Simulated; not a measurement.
A single-point calculation of ZnSe as a honeycomb monolayer with a plane-wave code, at the level r2SCAN. The cell was relaxed with r2SCAN and then strained (in-plane biaxial -5.0 %), with the atoms relaxed again with r2SCAN; k points keep the names of the unstrained zone.

```yaml
crystal:
  lattice:
    - [3.8515636674, 0.0, 0.0]
    - [-1.9257818337, 3.3355519803, 0.0]
    - [0.0, 0.0, 24.6]
  atoms:
    - { symbol: Zn, position: [0.3333333333, 0.6666666667, 0.3230711402] }
    - { symbol: Se, position: [0.6666666667, 0.3333333333, 0.3435955264] }
  periodic: [true, true, false]
kpoints:
  mp_grid: { grid: [12, 12, 1] }
  band_path:
    path: [[0.0, 0.0, 0.0], [0.5, 0.0, 0.0], [0.3333333333, 0.3333333333, 0.0]]
    npoints: 1
hamiltonian:
  xc: r2scan
scf:
  occupations: { method: fixed }
  n_extra_bands: 4
output:
  forces: true
  stress: true
  eigenvalues: true
  write_density: true
  write_potential: true
  elf: true
  volumetric_format: npy
```

Some lines of the output have been replaced by numbered gaps.
```
scf.n_extra_bands = 4 over 14 filled bands (N_el = 28.0): the run solves 18 bands
Pseudopotential: Zn, paw, valence charge 12, recommended cutoff 500 eV (meta_gga)
Pseudopotential: Se, paw, valence charge 16, recommended cutoff 500 eV (meta_gga)
Functional definition: r2SCAN
Crystal: 2 atoms, lattice volume = 316.038 Å³
Basis set: ecut = 500 eV, 7931 PW (Γ)
Symmetry: 6 space group operations
Space group: P3m1 (ITA 156)
k-points: 19 of 144 (time reversal used)
SCF 1 converged in 9 iterations: F = -8804.721922 eV  dr2 = 5.37e-10
NSCF: frozen V_eff on 3 k-points
WARN: The output density's exchange-correlation potential varies sharply where the density is thin. Do not read a vacuum level from v_tot or v_xc, or from such a field of the output density. […]
Free energy (F): -8804.721922 eV
[1]
--- Forces (eV/Å), atoms counted from 1 ---
  atom   1  Zn      0.00000      0.00000    -0.00109
  atom   2  Se      0.00000      0.00000      0.00109
--- 2D stress c σ (N/m, compression-positive) ---
[2]
--- Band table (eV; the first three rows and the last of 19) ---
[3]
```

The rows of the band table are 0: (0, 0, 0) = Γ, 1: (0, 0.083, 0), 2: (0, 1/6, 0), 18: (1/3, 1/3, 0) = K.

Task: Give the withheld lines. They hold the stress, the Fermi energy and the band table.

Result:
```
[1]
Fermi energy:    -5.468112 eV
[2]
        3.689787       0.000000       0.000000
        0.000000       3.689787       0.000000
        0.000000       0.000000       0.000000
  P = ½ c Tr σ = 3.6898 N/m
[3]
  k-point 0: bands = […, -11.9378, -11.9364, -11.9364, -8.0071, -5.4681, -5.4681, -2.6289, -0.8904 (-0.8963°), -0.0296, 0.6083]
  k-point 1: bands = […, -11.9668, -11.9368, -11.9093, -7.9435, -6.0190, -5.6098, -2.2799 (-2.2799°), -0.6954 (-0.7056°), 0.0815, 0.6930]
  k-point 2: bands = […, -11.9989, -11.9371, -11.8808, -7.8242, -7.0319, -5.9654, -1.8165 (-1.8165°), -0.3193 (-0.3354°), 0.3148, 0.9089]
  k-point 18: bands = […, -12.0547, -11.9757, -11.5289, -10.2468, -8.9325, -6.2022, -1.6351, 1.2140, 2.6153, 2.8607]
```
The trailing digits, and the zero of the energies, depend on the potentials and thresholds.

r2SCAN gives a direct gap of 2.84 eV at Γ. The gap is the least over the mesh and the extra points. At this geometry r2SCAN finds +3.69 N/m, compression counted positive: its own equilibrium area is larger.

Command: `dft run input.yaml --threads 4 --pin off --max-ram 5529MiB --backend cpu --events-out ev --progress --plain --runs-dir out`.

Task: It took 12 s on 4 threads of Arm Neoverse V2 (shared host). What peak of host memory did it reach?

Result: About 1.1 GiB.

Simulation only: spin-unpolarised, and no claim that this is the phase found in nature.

Spin-orbit coupling is left out.
